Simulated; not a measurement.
MgMg2Sb2 (CaAl2Si2 type), relaxed with r2SCAN, was run under altered settings. All numbers are computed, without spin polarisation but where a row says otherwise.

```yaml
crystal:
  lattice:
    - [4.56966, 0.00000, 0.00000]
    - [-2.28483, 3.95744, 0.00000]
    - [0.00000, 0.00000, 7.23992]
  atoms:
    - { symbol: Mg, position: [0.00000, 0.00000, 0.00000] }
    - { symbol: Mg, position: [0.33333, 0.66667, 0.63366] }
    - { symbol: Mg, position: [0.66667, 0.33333, 0.36634] }
    - { symbol: Sb, position: [0.33333, 0.66667, 0.22875] }
    - { symbol: Sb, position: [0.66667, 0.33333, 0.77125] }
```

The base run's other keys:
```yaml
kpoints:
  mp_grid: { grid: [6, 6, 4] }
hamiltonian:
  xc: r2scan
scf:
  occupations: { method: fixed }
  n_extra_bands: 5
```

It takes 7 iterations with 3357 plane waves at 500 eV and 24 k points, and leaves a mean stress of -0.01 GPa. The gap over this mesh is 0.601 eV. It ran on 4 threads of Arm Neoverse N1 (shared host).

Outcomes, with energy and stress as changes against the base:
```csv
setting,outcome,ΔF (meV/atom),Δ mean stress (GPa),gap on the mesh (eV),iterations,wall time
scf.mixing.ndim: 30,converged,0.0,0.00,0.601,7,7.5 s
scf.mixing.preconditioner: none,converged,0.0,0.00,0.601,7,7.3 s
basis.ecutwfc: 500,converged,0.0,0.00,0.601,7,7.2 s
basis.ecutwfc: 200,"converged, warned",+5548,-0.61,0.606,8,2.6 s
basis.ecutwfc: 300,"converged, warned",+61,+0.05,0.596,7,4.2 s
crystal.symmetry.detect: false,converged,0.0,0.00,0.601,7,28 s
basis.ecutrho_ratio: 8,converged,0.0,0.00,0.601,7,8.5 s
"kpoints.mp_grid.grid: [2, 2, 2]",converged,+299,+1.29,0.740,7,2.5 s
"kpoints.mp_grid.grid: [5, 5, 5]",converged,+4.1,+0.02,0.659,7,6.1 s
basis.ecutwfc: 350,"converged, warned",+4.5,+0.01,0.600,7,5.1 s
scf.occupations: fermi_dirac 0.001,converged,0.0,0.00,0.601,7,7.2 s
hamiltonian.pseudopotentials: ultrasoft,refused,–,–,–,–,0.04 s
hamiltonian.xc: scan,refused,–,–,–,–,0.03 s
```
A dash marks a value that wasn't obtained or can't be compared. Stress is positive in compression. The base took 7 s.

- basis.ecutwfc: 200. 845 plane waves in place of 3357. The free energy moves by +5548 meV an atom, the mean stress by -0.61 GPa and the gap on the mesh by +0.005 eV (to 0.606). The basis is too small: these are errors of the cutoff. Warned: cutoff below recommended.
- basis.ecutwfc: 300. 1557 plane waves in place of 3357. The free energy moves by +61 meV an atom, the mean stress by +0.05 GPa and the gap on the mesh by -0.005 eV (to 0.596). The basis is too small: these are errors of the cutoff. Warned: cutoff below recommended.
- kpoints.mp_grid.grid: [2, 2, 2]. The free energy moves by +299 meV an atom, the mean stress by +1.29 GPa (single components by up to 3.2) and the gap on the mesh by +0.139 eV (to 0.740). The gap changes mostly because other points are sampled; a mesh that misses a band edge overestimates it. The mesh is too coarse.
- kpoints.mp_grid.grid: [5, 5, 5]. The free energy moves by +4.1 meV an atom, the mean stress by +0.02 GPa and the gap on the mesh by +0.058 eV (to 0.659). The gap changes mostly because other points are sampled; a mesh that misses a band edge overestimates it. The mesh is too coarse.
- basis.ecutwfc: 350. 1925 plane waves in place of 3357. The free energy moves by +4.5 meV an atom, the mean stress by +0.01 GPa and the gap on the mesh by 0.000 eV (to 0.600). The basis is too small: these are errors of the cutoff. Warned: cutoff below recommended.
- hamiltonian.pseudopotentials: ultrasoft. The program doesn't start. Error: YAML parse error: line 16 column 29: unknown variant `uspp`, expected one of nc, nc_fr, paw, paw_fr, all_electron
- hamiltonian.xc: scan. The input is refused before any iteration. Error: YAML parse error: line 15 column 7: hamiltonian.xc: unknown variant `scan`, expected one of […]

Within 1 meV an atom, 0.1 GPa and 0.005 eV of the base stay: scf.mixing.ndim: 30; scf.mixing.preconditioner: none; basis.ecutwfc: 500; crystal.symmetry.detect: false; basis.ecutrho_ratio: 8; scf.occupations: fermi_dirac 0.001.

Spin-orbit coupling is left out, which matters wherever the heavy atoms make up the band edges.
